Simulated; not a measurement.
Level of theory: DFT PBE, scalar-relativistic, plane waves, PAW. Several structures of Al2H were relaxed, and the powder pattern of one of them was computed from 10° to 70° in 2θ (λ = 1.5406 Å; lines under 1 % are left out).

Cu Kα1 powder pattern (kinematic, no thermal factors).
```json
{"2θ (°)": "22.94", "relative intensity": "3"}
{"2θ (°)": "28.19", "relative intensity": "88"}
{"2θ (°)": "36.65", "relative intensity": "51"}
{"2θ (°)": "36.98", "relative intensity": "100"}
{"2θ (°)": "46.87", "relative intensity": "42"}
{"2θ (°)": "46.87", "relative intensity": "7"}
{"2θ (°)": "47.13", "relative intensity": "83"}
{"2θ (°)": "54.45", "relative intensity": "4"}
{"2θ (°)": "58.30", "relative intensity": "10"}
{"2θ (°)": "66.20", "relative intensity": "17"}
{"2θ (°)": "66.84", "relative intensity": "8"}
{"2θ (°)": "67.44", "relative intensity": "4"}
```

Question: Which structure gives it?
1.

```cif
data_structure
_symmetry_space_group_name_H-M 'Immm'
_symmetry_Int_Tables_number 71
_cell_length_a 2.7971
_cell_length_b 4.9001
_cell_length_c 6.3258
_cell_angle_alpha 90.000
_cell_angle_beta 90.000
_cell_angle_gamma 90.000
_cell_volume 86.70
loop_
_atom_site_label
_atom_site_type_symbol
_atom_site_symmetry_multiplicity
_atom_site_Wyckoff_symbol
_atom_site_fract_x
_atom_site_fract_y
_atom_site_fract_z
_atom_site_occupancy
Al1 Al 4 j 0.00000 0.50000 0.23032 1
H1 H 2 b 0.50000 0.00000 0.00000 1
```

2.

```cif
data_structure
_symmetry_space_group_name_H-M 'Cmcm'
_symmetry_Int_Tables_number 63
_cell_length_a 9.3578
_cell_length_b 4.2582
_cell_length_c 4.0896
_cell_angle_alpha 90.000
_cell_angle_beta 90.000
_cell_angle_gamma 90.000
_cell_volume 162.96
loop_
_atom_site_label
_atom_site_type_symbol
_atom_site_symmetry_multiplicity
_atom_site_Wyckoff_symbol
_atom_site_fract_x
_atom_site_fract_y
_atom_site_fract_z
_atom_site_occupancy
Al1 Al 8 g 0.64931 0.79180 0.75000 1
H1 H 4 c 0.00000 0.96261 0.25000 1
```

3.

```cif
data_structure
_symmetry_space_group_name_H-M 'P1'
_symmetry_Int_Tables_number 1
_cell_length_a 4.3074
_cell_length_b 4.5880
_cell_length_c 5.5318
_cell_angle_alpha 79.637
_cell_angle_beta 67.749
_cell_angle_gamma 62.207
_cell_volume 89.51
loop_
_atom_site_label
_atom_site_type_symbol
_atom_site_symmetry_multiplicity
_atom_site_Wyckoff_symbol
_atom_site_fract_x
_atom_site_fract_y
_atom_site_fract_z
_atom_site_occupancy
Al1 Al 1 a 0.10445 0.07193 0.18254 1
Al2 Al 1 a 0.50773 0.25922 0.68274 1
Al3 Al 1 a 0.71714 0.72486 0.37040 1
Al4 Al 1 a 0.77570 0.60649 0.87091 1
H1 H 1 a 0.63256 0.28944 0.94858 1
H2 H 1 a 0.26242 0.04806 0.44482 1
```

Answer: 1. Its strongest line, at 2θ = 36.98°, has d = λ/(2 sin θ) = 2.429 Å and is the (1 1 0) reflection of the conventional Immm cell with a = 2.797 Å, b = 4.900 Å, c = 6.326 Å. The others have their strongest lines at 42.1° (2); 40.2° (3).

The cells needn't be stable.
